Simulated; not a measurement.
# Is this CdS2 stable against decomposition?

Method: DFT PBE, scalar-relativistic, plane waves, PAW. All cells share a 420 eV cutoff and Γ-centred k meshes spaced at most about 0.3 Å⁻¹ (2π included). No spin polarisation.

The zero of energy is the elements' standard structures at the same level; no fitted shifts are applied.

These are static total energies at zero pressure. The reference form of S is held partly by dispersion forces, which this level lacks.

The competitors are the elements and 3 reference phases of this chemical system (from databases or known types: Cd2S, CdS, CdS2), relaxed at the same level; other known phases may be missing.

The candidate was reached from: a cell proposed by chemical analogy.

```cif
data_structure
_symmetry_space_group_name_H-M 'Pa-3'
_symmetry_Int_Tables_number 205
_cell_length_a 6.4027
_cell_length_b 6.4027
_cell_length_c 6.4027
_cell_angle_alpha 90.000
_cell_angle_beta 90.000
_cell_angle_gamma 90.000
_cell_volume 262.47
loop_
_atom_site_label
_atom_site_type_symbol
_atom_site_symmetry_multiplicity
_atom_site_Wyckoff_symbol
_atom_site_fract_x
_atom_site_fract_y
_atom_site_fract_z
_atom_site_occupancy
Cd1 Cd 4 a 0.00000 0.50000 0.50000 1
S1 S 8 c 0.90555 0.09445 0.59445 1
```

The lowest competing mixture at this composition:

```tsv
phase	space group	source	share of atoms	ΔE_f (eV/atom)
S	-	element	0.3333	-0.0011
CdS	P6_3mc (No. 186)	COD	0.6667	-0.660
```

The lowest database cell of S (-0.0011) lies slightly below the reference, hence the non-zero entry.

Q: What are the hull's energy here, the candidate's formation energy and its margin?

A: The hull lies at -0.440 eV/atom, the weighted sum of the last column. The candidate has -0.341 eV/atom, which is 99 meV/atom above it (100 meV/atom from unrounded values). The same end was reached from a Materials Project cell. It is metastable at best. Checks: no imaginary mode at Γ (other wave vectors untested). It has the pyrite type. It holds S–S pairs (shortest 2.09 Å).
